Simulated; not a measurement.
Input

```yaml
crystal:
  lattice:
    - [-1.5608515766, 1.5608515766, 1.5608515766]
    - [1.5608515766, -1.5608515766, 1.5608515766]
    - [1.5608515766, 1.5608515766, -1.5608515766]
  atoms:
    - { symbol: Zn, position: [0.0, 0.0, 0.0] }
hamiltonian:
  xc: lda
  pseudopotentials:
    kind: paw
    paw:
      Zn: "pseudopotentials/Zn.paw"
basis:
  ecutwfc: 420
  fft_grid_basis: typed
kpoints:
  mp_grid: { grid: [14, 14, 14], shift: [0, 0, 0] }
magnetization:
  spin_polarized: false
scf:
  occupations: { method: fermi_dirac, width: 0.1 }
relax:
  max_steps: 60
  f_tol: 0.01
  cell: {}
```

Terminal output

```
Warning: the record states the generating functional pbe (its physics header spells it `PBE`), which answers neither for hamiltonian.xc's functional nor for the lda family's — results may be inconsistent (PPs are generated against a specific XC)
Engine: dft, aarch64-unknown-linux-gnu
Pseudopotentials: kind: paw
Pseudopotential: Zn, paw, valence charge 12, recommended cutoff 420 eV (normal) 
Functional definition: SPW92
  exchange = slater_x
  correlation = pw_c
Crystal: 1 atoms, lattice volume = 15.211 Å³
Basis set: ecut = 420 eV, 321 PW (Γ)
Bands: 10, of which v1, the nominal top of the filled ones, is band 6 counted from 1 (5 counted from 0)
Symmetry: 48 space group operations
Space group: Im-3m (ITA 229), of the structure as read, at distance tolerance 2.5e-5 Å
k-points: 104 of 2744
Non-local potential: Zn, projectors of the file, l = 0: 2, l = 1: 2, l = 2: 3, l = 3: 1
PAW form: soft (Blöchl's): semilocal exchange-correlation on the pseudo side does not see the compensation charge
PAW frozen core: Zn, regenerated for the run's functional, and the local potential with it (the file was generated under x = pbe(κ = 0.804, μ = 0.2195149727645171), c = pbe(β = 0.06672455060314922))
PAW one-centre angular grid: Zn, 590 points (default); XC on 64 Gauss nodes
Initial density: superposition of atomic densities (neutral atoms: chi_scale 0, normalization atom), corrected by the library's trained network
Initial wavefunctions: pseudopotential atomic-orbital guess
Functional: x = slater, c = lda
SCF iter   1: F=—  HF=-3246.118423 eV  |F-HF|=—  |Δ(HF+E_count)|=         —  Δρ=3.94e-3  dr2=9.81e-4  ethr=1.77e-3  ⟨swp⟩=4.8  Hψ=6660  notcnv=0
SCF iter   2: F=—  HF=-3246.118100 eV  |F-HF|=—  |Δ(HF+E_count)|=   3.23e-4  Δρ=1.72e-3  dr2=2.10e-4  ethr=8.18e-6  ⟨swp⟩=2.4  Hψ=2438  notcnv=0
SCF iter   3: F=—  HF=-3246.118120 eV  |F-HF|=—  |Δ(HF+E_count)|=   1.96e-5  Δρ=7.85e-4  dr2=3.63e-5  ethr=1.75e-6  ⟨swp⟩=2.0  Hψ=1516  notcnv=0
SCF iter   4: F=—  HF=-3246.118113 eV  |F-HF|=—  |Δ(HF+E_count)|=   6.38e-6  Δρ=2.78e-4  dr2=6.19e-6  ethr=3.02e-7  ⟨swp⟩=2.0  Hψ=1646  notcnv=0
SCF iter   5: F=—  HF=-3246.118109 eV  |F-HF|=—  |Δ(HF+E_count)|=   3.97e-6  Δρ=4.13e-5  dr2=1.27e-7  ethr=5.16e-8  ⟨swp⟩=2.0  Hψ=1568  notcnv=0
SCF iter   6: F=-3246.118109 eV  HF=-3246.118109 eV  |F-HF|=9.45e-10  |Δ(HF+E_count)|=   1.38e-7  Δρ=2.42e-6  dr2=6.84e-10  ethr=8.33e-10  ⟨swp⟩=4.4  Hψ=3457  notcnv=0
SCF 1 converged in 6 iterations: F = -3246.118109 eV  dr2 = 6.84e-10
relax step   1: F+E_penalty+E_count = -3246.11810933 eV  Δ(F+E_penalty+E_count) = +0.000e0 eV  max|allowed force component| = 0.000e0 eV/Å  Δτ_max = 0.0000 Å  P = -7.621 GPa  Ω = 15.211 Å³  (6 SCF iters, dr2 threshold 1.00e-7 eV, accepted)
Crystal: 1 atoms, lattice volume = 14.090 Å³
...
Initial wavefunctions: pseudopotential atomic-orbital guess (no wavefunctions were taken with the density)
iter 1 solved again at ethr=5.49e-9 eV; its pass at ethr=3.10e-3 eV (dr2=6.59e-7 eV) is discarded
SCF iter   1: F=—  HF=-3246.159258 eV  |F-HF|=—  |Δ(HF+E_count)|=         —  Δρ=1.24e-4  dr2=5.01e-7  ethr=5.49e-9  ⟨swp⟩=3.4  Hψ=10198  notcnv=0
SCF iter   2: F=—  HF=-3246.159258 eV  |F-HF|=—  |Δ(HF+E_count)|=   8.50e-8  Δρ=1.60e-4  dr2=1.52e-6  ethr=4.17e-9  ⟨swp⟩=2.0  Hψ=1670  notcnv=0
SCF iter   3: F=—  HF=-3246.159259 eV  |F-HF|=—  |Δ(HF+E_count)|=   1.10e-7  Δρ=3.93e-5  dr2=1.26e-7  ethr=4.17e-9  ⟨swp⟩=2.0  Hψ=1663  notcnv=0
SCF iter   4: F=—  HF=-3246.159258 eV  |F-HF|=—  |Δ(HF+E_count)|=   1.50e-7  Δρ=2.82e-6  dr2=3.40e-10  ethr=1.05e-9  ⟨swp⟩=2.0  Hψ=1665  notcnv=0
SCF iter   5: F=—  HF=-3246.159258 eV  |F-HF|=—  |Δ(HF+E_count)|=  2.73e-10  Δρ=1.52e-7  dr2=2.28e-12  ethr=1.00e-12  ⟨swp⟩=4.4  Hψ=5015  notcnv=0
SCF iter   6: F=-3246.159258 eV  HF=-3246.159258 eV  |F-HF|=9.09e-13  |Δ(HF+E_count)|=  4.55e-12  Δρ=1.22e-8  dr2=8.47e-15  ethr=1.00e-12  ⟨swp⟩=4.9  Hψ=3799  notcnv=0
SCF 5 converged in 6 iterations: F = -3246.159258 eV  dr2 = 8.47e-15
relax step   5: F+E_penalty+E_count = -3246.15925836 eV  Δ(F+E_penalty+E_count) = +4.922e-4 eV  max|allowed force component| = 0.000e0 eV/Å  Δτ_max = 0.0000 Å  P = +0.006 GPa  Ω = 13.672 Å³  stress off target by 5.97e-3 GPa  SCF on the basis re-selected at this cell (its energy is not comparable with the rows above)  (6 SCF iters)
basis re-selected at this cell: Δ(F+E_penalty+E_count) = +4.922e-4 eV, ΔP = -0.008 GPa vs the last step (what re-selecting the basis moved, of the pressure what is left beyond the Pulay correction that the steps carried, after the strain that the cell walked since its last selection, with what the two solves' SCF thresholds leave and, on support functions, any second-order correction that the steps lacked; it is no measure of the basis error at this ecutwfc). The dense FFT grid was sized anew with the basis: this SCF ran on 18×18×18 points, the steps before it on 20×20×20, so part of this shift can come from that change (see relax.cell in the input reference). This SCF's stress stands 5.97e-3 GPa from its target on what of the cell is left free (relax.cell.stress_tol is 5.00e-2 GPa) and its largest allowed force component is 0.00e0 eV/Å (relax.f_tol is 1.00e-2 eV/Å): within both
SCF converged after 6 iterations
Free energy (F): -3246.159258 eV
Harris-Foulkes:  -3246.159258 eV  (|F-HF|=9.09e-13)
Internal energy: -3246.149087 eV  (E = F + TS)
E sigma→0 (E₀):  -3246.154173 eV
Entropy (-TS):   -0.010172 eV (-10.172 meV/atom)
Fermi energy:    12.514682 eV
--- Per-component energies (eV) ---
  E_band       = 60.571522
  E_kinetic    = 132.550987
  E_local      = -1465.087482  (includes V_loc(G=0)·N_el)
  E_nonlocal   = 613.153282
  E_hartree    = 613.654626
  E_xc         = -136.767530
  E_vxc        = -55.048250  (∫ρ·V_xc dr)
  E_paw        = -1752.831150  (= ΣΔE_a)
  E_vpaw       = -392.305902  (= ΣTr[D̂ρ^β])
  E_aug_tail   = -0.000369  (compensation charges beyond the density's cutoff)
  E_ewald      = -1252.378592
  E_core_change = 1.557141  (= ΣΔE_core)
  E_smearing   = -0.010172  (= −TS)
  E_closure    = 0.000000  (closes the sum)
  Σ components = -3246.159258   (vs F -3246.159258, Δ=0.00e0)
--- Forces (eV/Å), atoms counted from 1 ---
  atom   1  Zn     0.00000000    -0.00000000     0.00000000
  max |Σ_I F_I| component: 1.12e-30 eV/Å
--- Stress (GPa, compression-positive) ---
        0.005970       0.000000       0.000000
        0.000000       0.005970      -0.000000
        0.000000      -0.000000       0.005970
  P = ⅓ Tr σ = 0.0060 GPa (0.060 kbar)
--- Relaxed structure (4 steps of the walk, 4 accepted, 1 SCFs on fresh bases) ---
  F+E_penalty+E_count = -3246.15925836 eV   max|allowed force component| = 0.000e0 eV/Å   (the final SCF, on the basis selected at the relaxed cell)
  cell:  # Å, volume = 13.6724 Å³
    - [-1.5063593274825593, 1.5063593274825593, 1.5063593274825593]
    - [1.5063593274825593, -1.5063593274825593, 1.5063593274825593]
    - [1.5063593274825593, 1.5063593274825593, -1.5063593274825593]
  atoms:
    - { symbol: Zn, position: [0.0, 0.0, 0.0] }
```

The run behind this took 2.4 s on 2 threads (processor not recorded). The program was a development build.
